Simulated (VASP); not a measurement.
Crystal: CeO.

```
CELL_PARAMETERS angstrom
1.23186 0.71121 3.93039
-1.23186 0.71121 3.93039
0.00000 -1.42242 3.93039
ATOMIC_POSITIONS crystal
Ce 0.50000 0.50000 0.50000
O 0.00000 0.00000 0.00000
```

The cell comes from a database or a generator and needn't be the stable form of this composition.

Base run:

| Item | Value |
| --- | --- |
| Program | VASP 6.6.1 |
| Functional | LDA |
| Potentials or basis | VASP PAW LDA potentials, release 64 (Ce, O) |
| Cutoff | 520 eV |
| k mesh | 9 × 9 × 9 |
| Occupations | gaussian, width 0.05 eV |
| Spin | collinear spin, ferromagnetic start |
| Starting moments | [1.0, 0.0] μB |
| Hubbard terms | Ce f U = 5 eV |

Its results: pressure 143.9 GPa.

The run is repeated on the same cell with these changes: further incar settings from ALGO = Normal; EDIFF = 1e-07 to ALGO = Normal; EDIFF = 1e-06; NBANDS = 20; fixed moment from none to 2 μB. What comes out?

Pressure 161.1 GPa; site moments Ce +1.96; O +0.18 μB.

Caveats: the magnetic or orbital state may not be the lowest; the pressure on the cell as given is tens of GPa; the total moment is fixed, so each spin has its own Fermi level (some runs).

Cost: of two timed runs behind this (LDA+U single point; inputs of 2 atoms), the shorter took 2.9 min of wall time and the longer 3 min, on one MPI rank of Intel Xeon Platinum 8488C (Sapphire Rapids). Launch command: `mpirun -np 1 vasp_std > vasp.out`. The hosts were shared, so the times are rough.
